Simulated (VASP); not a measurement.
Runs of VASP 6.6.1 on InGaAs2. The structure is orthorhombic, space group Ima2 (No. 46). The conventional cell has a = 8.319 Å, b = 8.325 Å, c = 11.748 Å, α = 90.00°, β = 90.00°, γ = 90.00°. In (site symmetry 2) is surrounded by 4 As at 2.59 to 2.61 Å. Around In (site symmetry m) lie 4 As at 2.59 to 2.63 Å. Ga (site symmetry m) is surrounded by 4 As at 2.44 to 2.52 Å. Ga (site symmetry 2) is surrounded by 4 As at 2.48 to 2.52 Å. As (site symmetry 1) has 2 Ga at 2.48 Å and 2 In at 2.61 Å as nearest neighbours. As (site symmetry m) has 3 Ga at 2.52 Å and 1 In at 2.63 Å as nearest neighbours. As (site symmetry m) is surrounded by 1 Ga at 2.44 Å and 3 In at 2.59 Å. The cell was built by a generator and needn't be a form met in nature.

```csv
task,level,spin,cell,k mesh,cutoff (eV),gap on the mesh (eV),pressure (GPa),largest force (eV/Å)
relaxation of cell and atoms,PBEsol,off,relaxed,6 × 6 × 6,600,0.02,0.0,-
band structure,PBEsol,"SOC, no magnetisation",as given,4 × 4 × 4,520,-,0.0,0.01
band structure,r2SCAN,off,as given,6 × 6 × 6,520,(a),0.4,0.04
band structure,PBEsol,off,as given,6 × 6 × 6,520,0.02,0.0,-
```

Alike in all rows: potentials or basis VASP PAW PBE potentials, release 64 (In_d, Ga_d, As); smearing gaussian 0.03 eV.

Estimate the missing entries.

(a) 0.22.

Caveats: the PAW data sets were made with another functional, which shifts forces and pressure a little; spin-orbit coupling is left out, which moves the levels of the heavy elements (some runs).

A k mesh can miss the band edges, and rows without SOC leave out spin-orbit coupling on As, Ga, In.

Wall-clock times with 16 atoms in the input: PBEsol band structure, 12 min; r2SCAN band structure, 39 min; PBEsol cell relaxation, 43 min; PBEsol band structure with spin-orbit coupling, 47 min. They ran on 4 MPI ranks of Intel Xeon Platinum 8488C (Sapphire Rapids). Launch command of the longest: `mpirun -np 4 vasp_ncl > vasp.out`. The times give a sense of scale, and aren't a controlled comparison. The hosts were shared, so the times are rough.
